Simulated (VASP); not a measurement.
BiSbS3, 5 atoms in the cell. It takes space group Pm-3m (No. 221, cubic). Conventional cell: a = 5.131 Å, b = 5.131 Å, c = 5.131 Å, α = 90.00°, β = 90.00°, γ = 90.00°. Around Bi (site symmetry m-3m) lie 12 S at 3.63 Å. Around Sb (site symmetry m-3m) lie 6 S at 2.57 Å. S (site symmetry 4/mmm) has 2 Sb at 2.57 Å as nearest neighbours. The cell comes from a database or a generator and needn't be the stable form of this composition.

* Program: VASP 6.6.1
* Task: single point
* Functional: PBE
* Potentials or basis: VASP PAW PBE potentials, release 64 (Bi_d, Sb, S)
* Cutoff: 520 eV
* k mesh: 4 × 4 × 4
* Occupations: gaussian, width 0.05 eV
* Spin: no spin polarisation
* Dipole correction: no
* Further INCAR settings: ALGO = Normal; EDIFF = 1e-07; NBANDS = 27

Potentials or basis: VASP PAW PBE potentials, release 64 (Bi_d, Sb, S).

Run with:

```sh
$ cat potpaw_PBE.64/Bi_d/POTCAR potpaw_PBE.64/Sb/POTCAR potpaw_PBE.64/S/POTCAR > POTCAR
$ mpirun -np 1 vasp_std > vasp.out
```

Hardware: 1 thread of Intel(R) Xeon(R) Platinum 8488C (Sapphire Rapids) (shared host).

How long does it take, and how much memory?

Run time: 29 s on 1 thread of Intel(R) Xeon(R) Platinum 8488C (Sapphire Rapids) (shared host), peak memory 0.25 GiB. Counts: scf iterations 16, k points 10.
